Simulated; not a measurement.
Theory: DFT PBE, scalar-relativistic, plane waves, PAW. All cells share a 420 eV cutoff and Γ-centred k meshes spaced at most about 0.3 Å⁻¹ (about 0.25 or finer for metals, 2π included). No spin polarisation.

Each guess is relaxed in cell and atoms at zero pressure, on a coarse mesh first where it starts far from rest and then on a converged one. The steps can't lower the symmetry of the start, but it can rise. Energies are static (0 K, no zero-point motion).

Two unrelaxed guesses for Al2BAs3:

Guess 1.

Space group P-4m2 (No. 115). a = 3.485 Å, b = 3.485 Å, c = 7.816 Å, α = 90.00°, β = 90.00°, γ = 90.00°
```json
{"atom": "Al", "site": "2g", "symmetry": "2mm.", "x": "0.5000", "y": "0.0000", "z": "0.7345"}
{"atom": "B", "site": "1b", "symmetry": "-4m2", "x": "0.5000", "y": "0.5000", "z": "0.0000"}
{"atom": "As", "site": "2g", "symmetry": "2mm.", "x": "0.5000", "y": "0.0000", "z": "0.3862"}
{"atom": "As", "site": "1a", "symmetry": "-4m2", "x": "0.0000", "y": "0.0000", "z": "0.0000"}
```

Guess 2.

Space group P6/mmm (No. 191). a = 4.337 Å, b = 4.337 Å, c = 7.484 Å, α = 90.00°, β = 90.00°, γ = 120.00°
```tsv
atom	site	symmetry	x	y	z
Al	2e	6mm	0.0000	0.0000	0.7437
B	1a	6/mmm	0.0000	0.0000	0.0000
As	2c	-6m2	0.3333	0.6667	0.0000
As	1b	6/mmm	0.0000	0.0000	0.5000
```

Task: Do they relax into the same structure? If not, which is lower?

Result: No. Guess 1 ends lower, by 0.53 eV/atom. Guess 1: P-4m2 at 15.8 Å³/atom → P-4m2 at 16.1 Å³/atom; Guess 2: P6/mmm at 20.3 Å³/atom → P6/mmm at 26.5 Å³/atom. The shortest distance is 2.32 Å (B–As) in the end of guess 1 and 1.99 Å (Al–B) in the end of guess 2. End of guess 1. Conventional cell: a = 3.287 Å, c = 8.938 Å. Al has 2 B at 2.65 Å, 6 As at 2.65–2.72 Å, 4 Al at 3.29 Å and 1 As at 3.36 Å; around B lie 4 As at 2.32 Å and 4 Al at 2.65 Å; As on a site of symmetry 2mm is surrounded by 4 Al at 2.72 Å, 4 As at 3.03 Å, 4 As at 3.29 Å and 1 Al at 3.36 Å; 1 more site not described. End of guess 2. Conventional cell: a = 4.664 Å, c = 8.428 Å. Around Al lie 1 B at 1.99 Å, 1 As at 2.22 Å and 6 As at 3.35 Å; B is surrounded by 2 Al at 1.99 Å and 6 As at 2.69 Å; As on a site of symmetry -6m2 has 3 As at 2.69 Å, 3 B at 2.69 Å and 6 Al at 3.35 Å; 1 more site not described.

Ends held by symmetry can be saddle points. Neither end is the lowest form computed: that has Al and B ordered on zinc blende sites, space group I-4m2 (No. 119) and lies 0.57 eV/atom below the better end. Even the lowest of the cells shown lies +0.42 eV/atom against the elements. No dispersion correction is applied, so the spacing and binding between layers, chains or molecules are poorly described (P-4m2), and this can change margins and order among such cells. Some candidate types were left out of the draw beforehand, so a known form may be missing.
